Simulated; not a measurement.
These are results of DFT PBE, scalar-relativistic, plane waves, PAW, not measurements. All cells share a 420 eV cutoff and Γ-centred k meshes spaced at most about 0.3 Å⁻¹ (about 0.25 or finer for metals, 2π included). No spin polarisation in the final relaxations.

Temperature and zero-point effects are left out.

Two relaxed structures of Ta2F:

1.

```
Ta F
1.0
     3.20150    0.00000    0.00000
    -1.60075    2.77258    0.00000
     0.00000    0.00000    5.77933
Ta F
2 1
Direct
  0.33333 0.66667 0.33791
  0.66667 0.33333 0.66209
  0.00000 0.00000 0.00000
```

2.

```
Ta F
1.0
     2.76089    0.00000    0.00000
     0.00000    2.76089    0.00000
     0.00000    0.00000    6.97425
Ta F
2 1
Direct
  0.00000 0.00000 0.29955
  0.00000 0.00000 0.70045
  0.00000 0.00000 0.00000
```

Task: Which form is favoured at zero pressure, and by what margin per atom?

Result: Cell 1 is lower, by 131 meV/atom. Cell 1 has the anti-cadmium iodide type, space group P-3m1 (No. 164), 17.1 Å³/atom and no gap on its mesh; cell 2 has space group P4/mmm (No. 123), 17.7 Å³/atom and no gap. Counting F atoms around Ta (those within 1.25 times the shortest such distance or 1.15 times the sum of covalent radii; the shortest distance is added where it is long for a bond), cell 1 has Ta 3 from 2.7 Å and cell 2 has Ta 1. The denser one is the lower, and pressure would at first widen the difference. Both come from invented guesses. A third cell relaxed alike, in C2/m, lies 223 meV/atom below the lower of the two.

These runs have no spin–orbit coupling, which can matter for Ta. In P-3m1, P4/mmm an odd number of electrons in the primitive cell allows no gap without spin; a larger cell or a magnetic state could open one. Cells relaxed within their symmetry can be saddle points.

Timing: 3 of the runs behind this (PBE cell relaxation; inputs of 3 atoms) took 37 s to 2.3 min of wall time each, on one thread of Intel Xeon Platinum 8488C (Sapphire Rapids). Launch command: `dft run input.yaml --threads 1 --pin off --max-ram 2560MiB --backend cpu --events-out ev --progress --plain --runs-dir out`. The hosts were shared, so the times are rough. The program was a development build.
